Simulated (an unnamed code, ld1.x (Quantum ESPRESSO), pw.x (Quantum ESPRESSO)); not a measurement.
**Mo: does the TM potential hold in the solid?**

* Element: molybdenum
* Generator: ld1.x (Quantum ESPRESSO) 7.5
* Type: norm-conserving Troullier–Martins (Kleinman–Bylander form)
* Functional: LDA (PW92)
* Relativity: scalar-relativistic
* Frozen core: [Kr]
* Valence charge: 6
* Reference configuration: 4d5 5s1 5p0
* Partial waves: 5s (bound): rc 2.95 bohr; 5p (bound, empty): rc 3.95 bohr; 4d (bound): rc 2.55 bohr; 4f channel at 0.05 Ry: rc 4.20 bohr
* Local potential: all-electron potential smoothed inside 3.35 bohr (lloc = -2)
* Core correction: none

Atomic tests: cutoffs needed: 30 Ry and 35 Ry (the cutoffs (Ry, on a coarse ladder) from which the occupation-weighted sum of valence levels, in a spherical-Bessel basis at the reference potential, stays within 10 and 1 mRy of its value at 400 Ry); ghost test: no extra level below or beside the all-electron valence levels (s, p, d, f tested) (spherical-Bessel basis up to 400 Ry, 20 bohr box); configuration tests: 1 of 9 tests not solved or not reliable.

Crystal test: bcc Mo in pw.x 7.5, no spin, 15³ k-points, Fermi–Dirac smearing 0.01 Ry, cutoffs 45/180 Ry. The reference is all-electron LAPW (unnamed code) with the same functional, mesh and smearing; V0 and B0 come from Birch–Murnaghan fits to the pressures at five volumes. Errors are pseudo minus all-electron; Δ is the rms difference of the E(V) curves that follow from these fits, minima aligned, over ±6 % about the mean V0. Mesh and smearing are coarse, so the numbers serve the comparison and aren't converged zero-temperature values; the lattice is a test structure that the element need not adopt.

```
V (Å³/atom)  P all-electron (GPa)  P pseudo (GPa)
     14.314                 16.92            8.79
     14.690                  8.05            1.30
     15.067                  0.24           -5.36
     15.444                 -6.63          -11.27
     15.820                -12.67          -16.50
```

All-electron: a0 = 3.113 Å (V0 = 15.08 Å³/atom), B0 = 291.6 GPa.

Pseudopotential: mean pressure error (GPa): -5.79; a0 (Å): 3.091; a0 error (%): -0.71; B0 error (%): -7.2; Δ (meV/atom): 20.2. The largest radius (4.20 bohr) exceeds half the bond length (2.55 bohr), so the spheres overlap, which is one possible source of error among others. This is a poor potential for the solid. Atomic configuration tests: 1 of 9 tests not solved or not reliable.

Problem. At the middle volume, how do free energy and pressure move when the wave cutoff is lowered (ecutrho kept at four times it)?

Solution.

```json
{"cutoff (Ry)": "20", "shift of F (meV/atom)": "+2136.6", "shift of P (GPa)": "-90.61"}
{"cutoff (Ry)": "27", "shift of F (meV/atom)": "+196.5", "shift of P (GPa)": "-15.05"}
{"cutoff (Ry)": "36", "shift of F (meV/atom)": "+1.5", "shift of P (GPa)": "-0.10"}
```

The run at the middle volume (120 k-points, 7 iterations) took about 11 s on one core of a shared host (Intel(R) Xeon(R) Platinum 8488C, 192 threads, 744 GiB, load 155).
